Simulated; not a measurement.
Calculated ¹⁷O NMR of the central transition for ThSiO4

Cell: a COD entry, its atoms then relaxed with PBE in this cell.

Space group I4_1/amd:1 (No. 141); a = 7.1480, c = 6.3090 Å.

```
site  Wyckoff  site symmetry       x       y       z
  Th       4a           -4m2  0.0000  0.0000  0.0000
  Si       4b           -4m2  0.0000  0.0000  0.5000
   O      16h            .m.  0.0000  0.1773  0.3338
```

One atom of each set is listed; the run and its k-mesh use a cell of 12 atoms with edges of 5.96, 5.96, 5.96 Å.

The numbers come from a DFT calculation (r2SCAN, plane waves and PAW, scalar-relativistic, 500 eV cutoff, Γ-centred 5×5×5 k-points, Fermi–Dirac smearing 0.02 eV).

¹⁷O has I = 5/2 and Q = -25.58 mb (Pyykkö 2018); at 35.2 T its Larmor frequency is ν₀ = 203.3 MHz. Only the quadrupole interaction is simulated: positions count from each site's isotropic chemical shift, and J coupling is left out, as are shift anisotropy and dipolar coupling, which fast spinning averages.

**Question.** What does the ¹⁷O spectrum (fast magic-angle spinning) show for each site?

**Answer.** 

| site | first shell | C_Q (MHz) | η | P_Q (MHz) | δ_QIS (ppm) | breadth (kHz) |
| --- | --- | --- | --- | --- | --- | --- |
| O | 1 Si at 1.64 Å; also 2 Th at 2.37–2.46 Å | -3.11 | 0.14 | 3.12 | -1.41 | 0.640 |

δ_QIS = −(ν_Q²/30ν₀²)[I(I+1) − 3/4](1 + η²/3) × 10⁶ ppm with ν_Q = 3|C_Q|/[2I(2I−1)]; it falls as 1/B₀² in ppm, and the breadth as 1/B₀ in kHz.

At O V_zz points along its bond to Si (within 5°).

The largest force is 0.4 eV/Å, so the atoms aren't at the calculated equilibrium and relaxing them would move these values. The database positions were far from equilibrium, so the relaxed structure may not be the compound's real one.

Time and hardware: a run of the calculation behind this (12 atoms in its input) took 14 s (wall time) on one thread of Intel Xeon 6975P-C (Granite Rapids). The command was `dft run input.yaml --threads 1 --pin off --max-ram 3072MiB --backend cpu --events-out ev --progress --plain --runs-dir out`. The host was shared, so the time is rough. The program was a development build.
